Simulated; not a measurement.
An input (plane waves, PAW) for YSe in the PbO-type structure that has something wrong with it:

```yaml
crystal:
  lattice:
    - [5.5615751301, 0.0, 0.0]
    - [0.0, 5.5615751301, 0.0]
    - [0.0, 0.0, 3.937511478]
  atoms:
    - { symbol: "Y", position: [0.5, 0.0, 0.1082417293] }
    - { symbol: "Y", position: [0.0, 0.5, 0.8917582707] }
    - { symbol: Se, position: [0.0, 0.0, 0.0] }
    - { symbol: Se, position: [0.5, 0.5, 0.0] }
basis:
  ecutwfc: 420
  ecutrho_ratio: 4
kpoints:
  mp_grid: { grid: [8, 8, 6] }
hamiltonian:
  xc: pbe
scf:
  occupations: { method: gaussian, width: 0.05 }
  max_iter: 5
output:
  forces: true
  stress: true
```

Launched as:
```sh
dft run input.yaml --threads 2 --pin off --max-ram 2662MiB --backend cpu --events-out ev --progress --plain --runs-dir out
```

**Question.** What is wrong with it?

**Answer.** Too few SCF iterations. Against the sound input: scf.max_iter: 5.

What the program printed:

SCF trace (energy estimate counted from the last row):
```tsv
iteration	ΔE (eV)	density residual (eV)
1	-0.005	1.95e-2
2	-1.9e-03	8.79e-3
3	-1.9e-04	4.59e-4
4	-6.5e-05	1.29e-4
5	0.000	1.25e-5
```

```
Error: did not converge after 5 iterations: dr2 = 1.25e-5 (threshold 1.22e-7), under the density mixer `msr1`, which `scf.mixing.algorithm: auto` chose by the deck's other keys (type `scf.mixing.algorithm: msr1` to keep it); raise `scf.max_iter`, which need not help a stalled SCF, or adjust the mixing (`scf.mixing`) or, under a smearing, its width (`scf.occupations.width`, in either direction: another width is another result); this SCF holds its density and magnetisation to the symmetry operations that it keeps, and cannot end on a state that breaks one of them: if the state sought breaks one, re-run with `crystal.symmetry.detect: false`, without `crystal.symmetry.time_reversal: true`, on a non-collinear deck whose state breaks time reversal, with `crystal.symmetry.time_reversal: false` beside it (there exact exchange or a DFT+U term alone can polarise the run; a magnetic state wants starting …
```

The run ended without convergence. Cost: 3.9 s on 2 threads of Arm Neoverse V2 (shared host), peak memory 0.45 GiB. The run before the change (PBE, 420 eV, 8×8×6 mesh) gave:

```tsv
run	P (GPa)	gap on the mesh (eV)	cell moment (μB)	largest force component (eV/Å)
sound	0.0	metal	–	0.000
```

The start was a prototype's sites filled with these elements. The Crystallography Open Database lists the compound in space group Fm-3m (rock salt), so this is a trial structure.
